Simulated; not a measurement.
Cu, hcp: geometry optimisation

Computed with DFT, r2SCAN, plane waves (500 eV) with PAW, scalar-relativistic. The PAW files were generated under PBE, with cores re-solved for the functional.

k-point mesh 14×14×8, Fermi-Dirac smearing 0.1 eV, no spin polarisation. Cell and atoms relax.

Starting structure:

```yaml
crystal:
  lattice:
    - [2.5561591618, 0.0, 0.0]
    - [-1.2780795809, 2.2136987702, 0.0]
    - [0.0, 0.0, 4.1742079112]
  atoms:
    - { symbol: Cu, position: [0.3333333333, 0.6666666667, 0.25] }
    - { symbol: Cu, position: [0.6666666667, 0.3333333333, 0.75] }
hamiltonian:
  xc: r2scan
  pseudopotentials:
    kind: paw
    paw:
      Cu: "pseudopotentials/Cu.paw"
basis:
  ecutwfc: 500
  fft_grid_basis: typed
kpoints:
  mp_grid: { grid: [14, 14, 8], shift: [0, 0, 0] }
magnetization:
  spin_polarized: false
scf:
  occupations: { method: fermi_dirac, width: 0.1 }
relax:
  max_steps: 60
  f_tol: 0.01
  cell: {}
```

Question: What cell does the relaxation end in?

Answer: P6_3/mmc with a = 2.529 Å, c = 4.139 Å (c/a = 1.637); 11.46 Å³ per atom against 11.81 at the start (-3.0 %).

Question: How much energy does the relaxation gain?

Answer: 5.1 meV per atom.

Path of the relaxation (the plane waves are chosen anew near the end, which can shift the energy a little):

```csv
step,E − E(final) (meV/atom),V (Å³/atom),P (GPa),max force (eV/Å)
0,5.11,11.810,-4.50,0.000
1,1.11,11.626,-2.23,0.000
2,-0.16,11.450,0.15,0.000
3,-0.15,11.460,0.00,0.000
4,0.00,11.460,-0.03,0.000
```

The r2SCAN relaxation behind this (2 atoms in its input) took 47 s on one thread of Intel Xeon Platinum 8259CL (Skylake/Cascade Lake). Launch command: `dft run input.yaml --threads 1 --pin off --max-ram 3584MiB --backend cpu --events-out ev --progress --plain --runs-dir out`. The host was shared, so the time is rough. The program was a development build.
